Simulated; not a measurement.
**Fe, dhcp: geometry optimisation**

Computed with an electronic-structure code, DFT, RPBE, plane waves (420 eV) with PAW, scalar-relativistic. (PAW data from PBE, frozen cores regenerated.)

k-point mesh 14×14×4, Fermi-Dirac smearing 0.05 eV, starting moments 2.50 ×4 μB. Cell and atoms relax.

Starting structure:

```yaml
crystal:
  lattice:
    - [2.5537576109, 0.0, 0.0]
    - [-1.2768788055, 2.2116189662, 0.0]
    - [0.0, 0.0, 8.3405723573]
  atoms:
    - { symbol: Fe, position: [0.0, 0.0, 0.0], spin: 2.5 }
    - { symbol: Fe, position: [0.0, 0.0, 0.5], spin: 2.5 }
    - { symbol: Fe, position: [0.3333333333, 0.6666666667, 0.25], spin: 2.5 }
    - { symbol: Fe, position: [0.6666666667, 0.3333333333, 0.75], spin: 2.5 }
hamiltonian:
  xc: rpbe
  pseudopotentials:
    kind: paw
    paw:
      Fe: "pseudopotentials/Fe.paw"
basis:
  ecutwfc: 420
  fft_grid_basis: typed
kpoints:
  mp_grid: { grid: [14, 14, 4], shift: [0, 0, 0] }
magnetization:
  spin_polarized: true
scf:
  occupations: { method: fermi_dirac, width: 0.05 }
relax:
  max_steps: 60
  f_tol: 0.01
  cell: {}
```

Q: What cell does the relaxation end in?

A: P6_3/mmc (spin ignored) with a = 2.558 Å, c = 8.767 Å (c/a = 3.427); 12.42 Å³ per atom against 11.78 at the start (5.5 %).

Q: How much energy does the relaxation gain?

A: 23.4 meV per atom.

Q: Which magnetic state does it end in?

A: ferromagnetic, net 2.61 μB per atom; moments 2.66 ×2, 2.65 ×2 μB.

Run time: the RPBE relaxation behind this (4 atoms in its input) took 54 s on 2 threads of Intel Xeon Platinum 8559C (Emerald Rapids). Launch command: `dft run input.yaml --threads 2 --pin off --max-ram 5120MiB --backend cpu --events-out ev --progress --plain --runs-dir out`. The host was shared with other jobs. The program was a development build.
